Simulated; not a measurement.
Method: DFT PBE, scalar-relativistic, plane waves, PAW. Settings: cutoff 420 eV, Γ-centred meshes spaced at most about 0.3 Å⁻¹, and about 0.25 Å⁻¹ or finer for metals (2π included), Gaussian smearing. No spin polarisation.

All energies are static (0 K, no zero-point motion).

Question: Order these relaxed structures of Sn₂F by energy, lowest first, with the energy over the lowest of them.
1.

Space group Immm (No. 71). a = 3.323 Å, b = 5.413 Å, c = 7.826 Å, α = 90.00°, β = 90.00°, γ = 90.00°
```csv
atom,site,symmetry,x,y,z
Sn,4i,mm2,0.5000,0.5000,0.2144
F,2a,mmm,0.0000,0.0000,0.0000
```

2.

Space group Fd-3m:1 (No. 227). a = 8.490 Å, b = 8.490 Å, c = 8.490 Å, α = 90.00°, β = 90.00°, γ = 90.00°
```
atom  site  symmetry       x       y       z
  Sn   16d      .-3m  0.1250  0.8750  0.3750
   F    8a      -43m  0.5000  0.0000  0.5000
```

Answer: 1 (0 meV/atom), 2 (607 meV/atom). Counting F atoms around Sn (those within 1.25 times the shortest such distance or 1.15 times the sum of covalent radii, 1.27 where that leaves under three; the shortest distance is added where it exceeds 1.18 times the sum of covalent radii): cell 1 has Sn 1; cell 2 has Sn 6 from 3.5 Å. Both come from invented guesses.

In Immm an odd number of electrons in the primitive cell allows no gap without spin; a larger cell or a magnetic state could open one. Cells relaxed within their symmetry can be saddle points. Some structure types and database cells were kept out of the candidates from the start, so a known form may be missing.
